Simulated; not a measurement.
Relaxed sheet of EuBrCl:

```xyz
3
Lattice="4.4172 0.0000 0.0000 -2.2086 3.8254 0.0000 0.0000 0.0000 32.0000" Properties=species:S:1:pos:R:3 pbc="T T F"
Eu    0.0000    0.0000   16.0864
Cl    0.0000    2.5503   17.4761
Br    2.2086    1.2751   14.4375
```

Method: DFT PBE+U+D3(BJ), scalar-relativistic, plane waves, PAW. Plane waves to 420 eV, a k mesh through Γ of 6×6×1 on the computed 3-atom cell and Gaussian smearing (0.02 eV); U_eff Eu 6.00 eV on the f shells (Löwdin-orthogonalised atomic orbitals); collinear spin with starting moments 7.6 0.0 0.0 μB. The sheet is isolated along c (Coulomb cut-off).

Atoms relax at each strain; gaps are the least on the k mesh and, where one was run, the band path; stress is positive in compression. Unstrained, the thickness is 3.039 Å; its gap was read on the k mesh alone and doesn't compare with the rows, so it is left out.

Question: How does it respond to strain along x (y held)?

Answer: 
| strain (%) | ΔE (meV/cell) | σxx (N/m) | σyy (N/m) | gap | thickness (Å) |
| --- | --- | --- | --- | --- | --- |
| -2 | 4.1 | 0.40 | 0.07 | 3.60 eV | 3.088 |
| +2 | 4.2 | -0.39 | -0.08 | 3.80 eV | 2.988 |
| +5 | 24.9 | -0.92 | -0.19 | 3.81 eV | 2.915 |

The state reached may not be the lowest one. Spin-orbit coupling is left out, which matters for the bands of heavy elements. The sheet is a generated trial structure of the 1T type, which may not exist.

The stresses at ±2 % give C11 = 20 N/m along the strain and C12 = 4 N/m across it. The energy's curvature, (ΔE₊ + ΔE₋)/(ε²·A) with A = 16.90 Å², gives 20 N/m for C11.

Wall time of the runs with 3 atoms in the input, where recorded: PBE+U+D3(BJ) cell relaxation, 32 s; PBE+U+D3(BJ) relaxation (3 runs), 59 to 68 s each. They ran on 4 threads of Arm Neoverse V1. Launch command: `dft run input.yaml --threads 4 --pin off --max-ram 10240MiB --backend cpu --events-out ev --progress --plain --runs-dir out`. Each time covers all that its run computed. The hosts were shared, and the program was a development build.
